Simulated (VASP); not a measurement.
# MgTe (F-43m) in VASP: further runs, part 2 of 2

VASP 6.6.1. The steps go on from the part before.

## 4. Band structure, PBE0

The input, POSCAR:

```
MgTe                                    
1.0
    0.0000000000      3.2204257755      3.2204257755
    3.2204257755      0.0000000000      3.2204257755
    3.2204257755      3.2204257755     -0.0000000000
  Mg              Te            
     1     1
Direct
     1.0000000000000000    1.0000000000000000    1.0000000000000000
     0.2500000000000000    0.2500000000000000    0.2500000000000000
```

The input, INCAR.step1:

```
ALGO     = Normal         # electronic algorithm
EDIFF    = 1E-5           # SCF threshold, eV
ENCUT    = 520            # plane-wave cutoff, eV
GGA      = PE             # functional
ISIF     = 2              # what is computed and relaxed
ISMEAR   = 0              # smearing method
KPAR     = 2            
LASPH    = T              # aspherical terms in the spheres
LCHARG   = F              # write CHGCAR
LREAL    = F              # projectors in reciprocal space
LWAVE    = T              # write WAVECAR
NBANDS   = 11             # bands
NELM     = 80             # most SCF steps
PREC     = Accurate       # precision mode
SIGMA    = 0.03           # smearing width, eV
```

The input, INCAR.step2:

```
AEXX     = 0.25           # exact-exchange fraction
ALGO     = Normal         # electronic algorithm
EDIFF    = 1E-6           # SCF threshold, eV
ENCUT    = 520            # plane-wave cutoff, eV
GGA      = PE             # functional
HFRCUT   = -1           
ISIF     = 2              # what is computed and relaxed
ISMEAR   = 0              # smearing method
ISTART   = 1            
KPAR     = 2            
LASPH    = T              # aspherical terms in the spheres
LCHARG   = F              # write CHGCAR
LHFCALC  = T              # exact exchange
LREAL    = F              # projectors in reciprocal space
LWAVE    = F              # write WAVECAR
NBANDS   = 11             # bands
NELM     = 80             # most SCF steps
PREC     = Accurate       # precision mode
PRECFOCK = Fast         
SIGMA    = 0.03           # smearing width, eV
```

The input, KPOINTS:

```
k-points
0
Gamma
  6 6 6
```

The input, KPOINTS_OPT:

```
explicit points
9
Reciprocal
 0.0000000000  0.0000000000  0.0000000000 1
 0.3750000000  0.3750000000  0.7500000000 1
 0.5000000000  0.5000000000  0.5000000000 1
 0.6250000000  0.2500000000  0.6250000000 1
 0.5000000000  0.2500000000  0.7500000000 1
 0.5000000000  0.0000000000  0.5000000000 1
 0.4000000000  0.0000000000  0.4000000000 1
 0.4250000000  0.0000000000  0.4250000000 1
 0.4500000000  0.0000000000  0.4500000000 1
```

Potentials or basis: VASP PAW PBE potentials, release 64 (Mg, Te).

On the command line:

```sh
$ cat potpaw_PBE.64/Mg/POTCAR potpaw_PBE.64/Te/POTCAR > POTCAR
$ cp INCAR.step1 INCAR
$ mpirun -np 2 vasp_std > vasp.out
$ cp INCAR.step2 INCAR
$ mpirun -np 2 vasp_std > vasp.out
```

OUTCAR:

```text
AEXX = 0.25
   EDIFF = 1E-6
   ENCUT = 520
   GGA = PE
   ISIF = 2
   ISMEAR = 0
   ISTART = 1
   LASPH = T
   LHFCALC = T
   LREAL = F
   NELM = 80
   PREC = Accurate
   PRECFOCK = Fast

 ion  position               nearest neighbor table
   1  0.000  0.000  0.000-   2 2.79   2 2.79   2 2.79   2 2.79
   2  0.250  0.250  0.250-   1 2.79   1 2.79   1 2.79   1 2.79

  LATTYP: Found a face centered cubic cell.
 ALAT       =     6.4408515510

[... 410 lines left out ...]
     11      14.2153      0.00000

------------------------ aborting loop because EDIFF is reached ----------------------------------------

  FORCE on cell =-STRESS in cart. coord.  units (eV):
  Direction    XX          YY          ZZ          XY          YZ          ZX
  --------------------------------------------------------------------------------------
  -------------------------------------------------------------------------------------
  Total        0.0732674      0.0732674      0.0732674      0.0000000      0.0000000      0.0000000
  in kB        1.7573222      1.7573222      1.7573222      0.0000000      0.0000000      0.0000000
  external PRESSURE =       1.7573222 kB  Pullay stress =       0.0000000 kB

 VOLUME and BASIS-vectors are now :
 -----------------------------------------------------------------------------
  energy-cutoff  :      520.00
  volume of cell :       66.80
      direct lattice vectors                 reciprocal lattice vectors
     0.000000000  3.220425775  3.220425775    -0.155258973  0.155258973  0.155258973
     3.220425775  0.000000000  3.220425775     0.155258973 -0.155258973  0.155258973
     3.220425775  3.220425775  0.000000000     0.155258973  0.155258973 -0.155258973

 POSITION                                       TOTAL-FORCE (eV/Angst)
 -----------------------------------------------------------------------------------
      0.00000      0.00000      0.00000        -0.000000     -0.000000     -0.000000
      1.61021      1.61021      1.61021         0.000000      0.000000      0.000000
 -----------------------------------------------------------------------------------
    total drift:                                0.000002     -0.000002      0.000001

  FREE ENERGIE OF THE ION-ELECTRON SYSTEM (eV)
  ---------------------------------------------------
  free  energy   TOTEN  =        -8.0837036629 eV

  energy  without entropy=       -8.0837036629  energy(sigma->0) =       -8.08370366
```

OUTCAR.step1:

```text
EDIFF = 1E-5
   ENCUT = 520
   GGA = PE
   ISIF = 2
   ISMEAR = 0
[... 436 lines left out ...]
 -----------------------------------------------------------------------------------
      0.00000      0.00000      0.00000         0.000000      0.000000      0.000000
      1.61021      1.61021      1.61021        -0.000000     -0.000000     -0.000000
 -----------------------------------------------------------------------------------
    total drift:                                0.000000      0.000000      0.000000

  FREE ENERGIE OF THE ION-ELECTRON SYSTEM (eV)
  ---------------------------------------------------
  free  energy   TOTEN  =        -6.3951039640 eV

  energy  without entropy=       -6.3951039640  energy(sigma->0) =       -6.39510396
```

It took 4.8 min on 2 MPI ranks of Intel Xeon Platinum 8488C (Sapphire Rapids), shared host; peak memory 0.24 GiB.

What came out:

```
Free energy             : -8.0837 eV
Pressure                : 0.2 GPa
Band gap on the k mesh  : 3.86 eV, direct
Band gap along the path : 3.86 eV, direct
```

Levels at points of the mesh, in eV from the valence-band top:
```csv
k point,band 2,band 3,band 4,band 5,band 6,band 7
"(0.00, 0.00, 0.00)",0.00,0.00,0.00,3.86,7.09,7.09
"(0.50, 0.00, 0.00)",-3.61,-0.47,-0.47,4.71,7.12,7.12
"(0.50, 0.50, 0.00)",-3.41,-1.33,-1.33,4.21,5.02,11.60
```

Caveat: the PAW data sets were made with another functional, which shifts forces and pressure a little; spin-orbit coupling is left out, which moves the levels of the heavy elements.

## 5. Overview

```csv
level,screening parameter,exchange at q = 0,gap on the mesh (eV),pressure (GPa)
PBEsol,-,-,2.34,0.0
HSE06,0.2 1/A,-,3.23,0.2
PBE0,-,truncated,3.86,0.2
```

Alike in all rows: task band structure; potentials or basis VASP PAW PBE potentials, release 64 (Mg, Te); no spin polarisation; cell as given; k mesh 6 × 6 × 6; cutoff (eV) 520; smearing gaussian 0.03 eV.

On the cell as given the gap runs from 2.34 eV (PBEsol) to 3.86 eV (PBE0).

Caveats: the PAW data sets were made with another functional, which shifts forces and pressure a little; spin-orbit coupling is left out, which moves the levels of the heavy elements.

Absolute energies hang on the potentials; compare differences alone.
